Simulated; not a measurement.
All cells: G0W0@PBE, plasmon-pole screening, hard PAW set made for 700 eV; response cutoff 200 eV, empty bands to 200 eV, primitive cells on a 4×4×4 mesh, the pole fitted at a frequency of each cell's own, no spin-orbit coupling. Band edges are those of the mesh. The mesh is coarse, the sums aren't at the basis limit and many cells are compressed or hypothetical, so the values aren't those of the ambient crystals.

Question: Order these cells by the G0W0 gap between the Kohn-Sham band edges, smallest first.
A.
```
O Rb
1.0
     0.00000    3.03300    3.03300
     3.03300    0.00000    3.03300
     3.03300    3.03300    0.00000
O Rb
1 2
Direct
  0.00000 0.00000 0.00000
  0.25000 0.25000 0.25000
  0.75000 0.75000 0.75000
```
B.
```
Na Cl
1.0
     0.00000    2.48160    2.48160
     2.48160    0.00000    2.48160
     2.48160    2.48160    0.00000
Na Cl
1 1
Direct
  0.00000 0.00000 0.00000
  0.50000 0.50000 0.50000
```
C.
```
Mg O
1.0
     0.00000    2.03133    2.03133
     2.03133    0.00000    2.03133
     2.03133    2.03133    0.00000
Mg O
1 1
Direct
  0.00000 0.00000 0.00000
  0.50000 0.50000 0.50000
```
D.
```cif
data_structure
_symmetry_space_group_name_H-M 'P 1'
_symmetry_Int_Tables_number 1
_cell_length_a 3.7257
_cell_length_b 3.7257
_cell_length_c 3.7257
_cell_angle_alpha 60.000
_cell_angle_beta 60.000
_cell_angle_gamma 60.000
_cell_volume 36.57
loop_
_atom_site_label
_atom_site_type_symbol
_atom_site_fract_x
_atom_site_fract_y
_atom_site_fract_z
_atom_site_occupancy
Al1 Al 0.00000 0.00000 0.00000 1
P1 P 0.25000 0.25000 0.25000 1
```

Answer: D (2.04 eV), A (3.69 eV), C (8.60 eV), B (9.84 eV).

Model cells at fixed atoms, which needn't be the relaxed known crystals. The mesh overscreens AlP strongly, which shrinks the G0W0 correction.
